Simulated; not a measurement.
# Two states of BiSCl

```yaml
crystal:
  lattice:
    - [7.92675, -0.20405, 0.01236]
    - [-0.10519, 3.98474, -0.01877]
    - [0.01594, -0.04694, 10.44626]
  atoms:
    - { symbol: S, position: [0.80791, 0.19794, 0.96726] }
    - { symbol: Bi, position: [0.67509, 0.67313, 0.43385] }
    - { symbol: S, position: [0.32956, 0.27219, 0.53163] }
    - { symbol: S, position: [0.18795, 0.69654, 0.04288] }
    - { symbol: S, position: [0.12347, 0.30293, 0.84898] }
    - { symbol: Bi, position: [0.35932, 0.65717, 0.38286] }
    - { symbol: Bi, position: [0.63132, 0.27785, 0.65649] }
    - { symbol: Bi, position: [0.85708, 0.76634, 0.14978] }
    - { symbol: Cl, position: [0.52790, 0.26798, 0.20261] }
    - { symbol: Cl, position: [0.01117, 0.76205, 0.70651] }
    - { symbol: Cl, position: [0.02734, 0.22629, 0.33812] }
    - { symbol: Cl, position: [0.48757, 0.73683, 0.80120] }
```

Single point with r2SCAN. Cutoff 500 eV, PAW datasets, 3×5×2 (shifted by 0.5, 0.5, 0.5 steps) k mesh, fermi-dirac filling (width 0.1 eV). The cell carries a charge of +1 e on a uniform background.

State A: S5 down (collinear spin). State B: no moments (collinear spin).

Problem. Which state is lower, and how do they differ?

Solution. State A is lower by 4.7 meV an atom at zero smearing; in free energy at this smearing B lies +3.3 meV an atom from A. So small a gap isn't resolved on this mesh where a state is a metal.

```csv
state,free energy (meV/atom),largest moment in a small sphere (μB),net moment (μB/cell),gap on mesh (eV),pressure (GPa),largest force (eV/Å)
A,0.0,0.43,0.53,metal,n/a,9.15
B,3.3,0.00,0.00,metal,n/a,9.09
```

Origin: a cell with a point defect, so it need not be a known compound. Caveats: the k mesh is coarse if the cell is a metal; atoms or cell far from equilibrium; charged cell with a uniform background; the input typed no starting moments; an odd electron count with no moments left, so an order that this cell can't hold may lie lower.

Time and hardware: of two timed runs behind this (inputs of 12 atoms), the shorter needed 2.2 min of wall time and the longer 4.1 min, on 2 threads (processor not recorded). The program was a development build.
